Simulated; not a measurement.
Notes on Cs₂NaYF₆

```yaml
crystal:
  lattice:
    - [0.00000, 4.63055, 4.63055]
    - [4.63055, 0.00000, 4.63055]
    - [4.63055, 4.63055, 0.00000]
  atoms:
    - { symbol: F, position: [0.77500, 0.22500, 0.22500] }
    - { symbol: F, position: [0.22500, 0.77500, 0.22500] }
    - { symbol: F, position: [0.22500, 0.77500, 0.77500] }
    - { symbol: F, position: [0.77500, 0.22500, 0.77500] }
    - { symbol: F, position: [0.22500, 0.22500, 0.77500] }
    - { symbol: F, position: [0.77500, 0.77500, 0.22500] }
    - { symbol: Na, position: [0.50000, 0.50000, 0.50000] }
    - { symbol: Y, position: [0.00000, 0.00000, 0.00000] }
    - { symbol: Cs, position: [0.25000, 0.25000, 0.25000] }
    - { symbol: Cs, position: [0.75000, 0.75000, 0.75000] }
```

Single point with PBE, no spin polarisation. Cutoff 420 eV, PAW datasets, 5×5×5 Γ-centred k mesh, fermi-dirac filling (width 0.1 eV).

(1) Is the cell too large or too small?

(2) What is the band gap?

(3) Which atom feels the largest force, and which way?

(4) Which orbitals make up the band edges?

(5) Which element gives electrons and which takes them?

Origin: a known structure type with other elements, at an estimated volume, so it need not be a known compound. Caveats: atoms or cell far from equilibrium.

Answers

(1) The pressure is 4.5 GPa (compression positive), so with the atoms held at these fractions the cell would first expand; the forces are large, so a full relaxation may end otherwise.

(2) The gap is 6.70 eV, direct at the points sampled. A semilocal functional usually gives too small a gap.

(3) The largest is on F2 (and as large on other atoms): 1.87 eV/Å, components (0.00, 1.87, 0.00). It makes 180° with the line to a nearest neighbour, Y8 at 2.08 Å, pointing away from it.

(4) Within 0.7 eV of the edges, the states project mainly on F p (96 %) below the gap and on Cs s (62 %) and Na s (15 %) above it.

(5) Bader charges in e: Cs +0.90, Na +0.91, Y +2.28, F -0.83. In the mean Y gives up most and F takes most.

Cost: the run behind this (10 atoms in its input) needed 80 s of wall time on one thread (processor not recorded). The program was a development build.
